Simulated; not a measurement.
# How far is this Al3Cu2 from the hull?

Method: DFT PBE, scalar-relativistic, plane waves, PAW. All cells share a 420 eV cutoff and Γ-centred k meshes spaced at most about 0.3 Å⁻¹ (about 0.25 or finer for metals, 2π included). No spin polarisation.

Formation energies are uncorrected and refer to the elements' standard structures at the same level.

These are static total energies at zero pressure.

The competitors are the elements and 6 reference phases of this chemical system (from databases or known types: Al2Cu, Al3Cu, Al3Cu2, Al4Cu9, AlCu, AlCu3), relaxed at the same level; other known phases may be missing.

The candidate was reached from: Ga3Pt2 type (P-3m1).

```cif
data_structure
_symmetry_space_group_name_H-M 'P 1'
_symmetry_Int_Tables_number 1
_cell_length_a 4.1430
_cell_length_b 4.1430
_cell_length_c 5.0400
_cell_angle_alpha 90.000
_cell_angle_beta 90.000
_cell_angle_gamma 120.000
_cell_volume 74.92
loop_
_atom_site_label
_atom_site_type_symbol
_atom_site_fract_x
_atom_site_fract_y
_atom_site_fract_z
_atom_site_occupancy
Al1 Al 0.00000 0.00000 0.00000 1
Al2 Al 0.33333 0.66667 0.64872 1
Al3 Al 0.66667 0.33333 0.35128 1
Cu1 Cu 0.33333 0.66667 0.15967 1
Cu2 Cu 0.66667 0.33333 0.84033 1
```

**Question.** Into what would it decompose?

**Answer.** Its formation energy is -0.162 eV/atom. The lowest competing mixture at this composition is this:

| phase | space group | source | share of atoms | ΔE_f (eV/atom) |
| --- | --- | --- | --- | --- |
| AlCu | P-1 (No. 2) | Materials Project | 0.4000 | -0.220 |
| Al2Cu | Fm-3m (No. 225) | Materials Project | 0.6000 | -0.185 |

The mixture lies at -0.199 eV/atom, and the candidate lies 37 meV/atom above it. The same end was reached from a Materials Project cell. That margin is within the range where metastable phases are often made. Checks: no imaginary mode on a 2×2×1 q mesh.
